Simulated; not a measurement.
Computed with an electronic-structure code, DFT PBE, scalar-relativistic, plane waves, PAW. Settings: cutoff 420 eV, Γ-centred meshes spaced at most about 0.3 Å⁻¹, and about 0.25 Å⁻¹ or finer for metals (2π included), Gaussian smearing. No spin polarisation.

Temperature and zero-point effects are left out.

Two forms of ZrZn3N2 were relaxed alike.

A.

```cif
data_structure
_symmetry_space_group_name_H-M 'P6/mmm'
_symmetry_Int_Tables_number 191
_cell_length_a 5.0982
_cell_length_b 5.0982
_cell_length_c 3.3203
_cell_angle_alpha 90.000
_cell_angle_beta 90.000
_cell_angle_gamma 120.000
_cell_volume 74.74
loop_
_atom_site_label
_atom_site_type_symbol
_atom_site_symmetry_multiplicity
_atom_site_Wyckoff_symbol
_atom_site_fract_x
_atom_site_fract_y
_atom_site_fract_z
_atom_site_occupancy
Zr1 Zr 1 a 0.00000 0.00000 0.00000 1
Zn1 Zn 3 g 0.50000 0.00000 0.50000 1
N1 N 2 c 0.33333 0.66667 0.00000 1
```

B.

```cif
data_structure
_symmetry_space_group_name_H-M 'Cmmm'
_symmetry_Int_Tables_number 65
_cell_length_a 5.5473
_cell_length_b 9.8659
_cell_length_c 2.9729
_cell_angle_alpha 90.000
_cell_angle_beta 90.000
_cell_angle_gamma 90.000
_cell_volume 162.71
loop_
_atom_site_label
_atom_site_type_symbol
_atom_site_symmetry_multiplicity
_atom_site_Wyckoff_symbol
_atom_site_fract_x
_atom_site_fract_y
_atom_site_fract_z
_atom_site_occupancy
Zr1 Zr 2 b 0.50000 0.00000 0.00000 1
Zn1 Zn 4 i 0.50000 0.29179 0.00000 1
Zn2 Zn 2 d 0.00000 0.00000 0.50000 1
N1 N 4 f 0.25000 0.25000 0.50000 1
```

**Question.** Which would you expect to be lower, and how large is the difference?

**Answer.** A is lower, by 0.31 eV/atom. A has space group P6/mmm (No. 191), 12.5 Å³/atom and no gap on its mesh; B has space group Cmmm (No. 65), 13.6 Å³/atom and no gap. Counting N atoms around Zn and Zr (those within 1.25 times the shortest such distance or 1.15 times the sum of covalent radii, 1.27 where that leaves under three; the shortest distance is added where it exceeds 1.18 times the sum of covalent radii; a slash parts the counts of unlike sites), A has Zr 6 from 2.9 Å, Zn 4 and B has Zr 8 from 3.2 Å, Zn 4/4 from 2.8 Å. The denser one is the lower, and pressure would at first widen the difference. Even the lower one lies +0.35 eV/atom against the reference forms of the elements (uncorrected), so neither is stable at this level. Both come from invented guesses. The lowest form computed isn't among them: it has space group Cmmm (No. 65), 13.8 Å³/atom and lies 270 meV/atom below the best shown.

Cells relaxed within their symmetry can be saddle points. Some candidate types were left out of the draw beforehand, so a known form may be missing.
